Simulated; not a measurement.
# Formation energy of LaF3 in the Na3As-type structure

Method: PBE, scalar-relativistic; no spin polarisation; PAW, 420 eV, 8×8×4 k-mesh, Gaussian smearing of 0.05 eV. The datasets are the program's generated set soft_2.

The start was a prototype's sites filled with these elements; the Crystallography Open Database holds the compound in this structure.

The structure is hexagonal, space group P6_3/mmc (No. 194). The conventional cell has a = 4.198 Å, b = 4.198 Å, c = 7.385 Å, α = 90.00°, β = 90.00°, γ = 120.00°. Around La (site symmetry -6m2) lie 11 F at 2.42 to 2.73 Å. Around F (site symmetry -6m2) lie 3 La at 2.42 Å and 6 F at 2.73 Å. F (site symmetry 3m) has 4 La at 2.43 to 2.73 Å and 7 F at 2.53 to 2.73 Å as nearest neighbours. (Shells end 15 % past the nearest neighbour.)

The elements were computed in their standard states (gases as isolated molecules) with the same datasets, cutoff and functional. Total energies depend on the potentials used, so only differences within one code and one set of settings carry meaning.

Energy of the relaxed cell (8 atoms, smearing extrapolated to zero): -17366.708 eV. Elements, in eV/atom: La -6250.096, F -805.594.

**Question.** What is the formation energy?

**Answer.** [-17366.708 − (2 × -6250.096 + 6 × -805.594)] / 8 = -4.12 eV/atom, or -397 kJ per mole of atoms.

The value is for 0 K, without zero-point energy and without any correction for the binding of gas molecules. Uncorrected semilocal values for oxides, chalcogenides and halides often miss by tenths of an eV an atom. A negative value shows stability against the elements alone, not against other compounds or structures.

Bader charges against formal ones: La +2.35 (+3), F −0.78 (−1). The cations give up 78 % of the formal charge; Bader charges stay under formal ones because the anions' density reaches into the cations' basins.

Formal charges La³⁺, F⁻ balance and leave closed shells on every ion, so a band insulator is expected, and the gap is 5.81 eV.

Semilocal functionals underestimate band gaps, commonly by a third or more. No spin–orbit coupling, a notable omission for heavy elements.

The PBE single point behind this (8 atoms in its input) took 23 s on 4 threads of Arm Neoverse V1, with a peak memory of 0.73 GiB. Launch command: `dft run input.yaml --threads 4 --pin off --max-ram 8192MiB --backend cpu --events-out ev --progress --plain --runs-dir out`. The host was shared, and the program was a development build.
